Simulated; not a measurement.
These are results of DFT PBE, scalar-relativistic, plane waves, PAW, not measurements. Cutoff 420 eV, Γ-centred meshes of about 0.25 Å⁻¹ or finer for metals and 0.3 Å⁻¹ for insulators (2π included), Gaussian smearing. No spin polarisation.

These are static total energies at zero pressure.

Two forms of Ti3Te3Mo2 were relaxed alike.

A.

```
Ti Te Mo
1.0
     3.62677    2.09392    3.32034
    -3.62677    2.09392    3.32034
     0.00000   -4.18784    3.32034
Ti Te Mo
3 3 2
Cartesian
  0.9094 -2.6128 3.3203
  1.8080 2.0939 3.3203
  -2.7174 0.5188 3.3203
  -1.0326 -1.7886 4.9805
  2.0653 0.0000 4.9805
  -1.0326 1.7886 4.9805
  0.0000 0.0000 7.2357
  0.0000 0.0000 2.7253
```

B.

```
Ti Te Mo
1.0
     7.46860    0.00000    0.00000
    -3.73430    6.46800    0.00000
     0.00000    0.00000    3.45747
Ti Te Mo
3 3 2
Direct
  0.44048 0.00000 0.50000
  0.55952 0.55952 0.50000
  0.00000 0.44048 0.50000
  0.73407 0.00000 0.00000
  0.26593 0.26593 0.00000
  0.00000 0.73407 0.00000
  0.33333 0.66667 0.00000
  0.66667 0.33333 0.00000
```

Task: Which would you expect to be lower, and how large is the difference?

Result: B is lower, by 85 meV/atom. A has space group R32 (No. 155), 18.9 Å³/atom and no gap on its mesh; B has space group P-62m (No. 189), 20.9 Å³/atom and no gap. Counting Te atoms around Mo and Ti (those within 1.25 times the shortest such distance or 1.15 times the sum of covalent radii, 1.27 where that leaves under three; a plus sign parts nearer from farther groups), A has Ti 2+2+2, Mo 6 and B has Ti 2+4, Mo 3. The lower one is the more open, so pressure narrows the difference. Both come from trial cells of a structure search.

Spin–orbit coupling, which can matter for Te, is left out. Trial moments fell under 0.15 μB along the way in R32 and P-62m; another start might hold them. With atoms moved at random, B came back. A had no clear such test and can be a saddle point.

Wall-clock times, where recorded: PBE single point (2 runs, 8 atoms), 26 to 55 s each on one thread; PBE cell relaxation (2 runs, 8 atoms), 3.2 to 3.3 min each on one thread; PBE phonon run, 12 min on 3 threads. They ran on Intel Xeon Platinum 8259CL (Skylake/Cascade Lake). Launch command of the longest: `dft run input.yaml --threads 3 --pin off --max-ram 7680MiB --backend cpu --events-out ev --progress --plain --runs-dir out`. Each time covers all that its run computed. The hosts were shared with other jobs. The program was a development build.
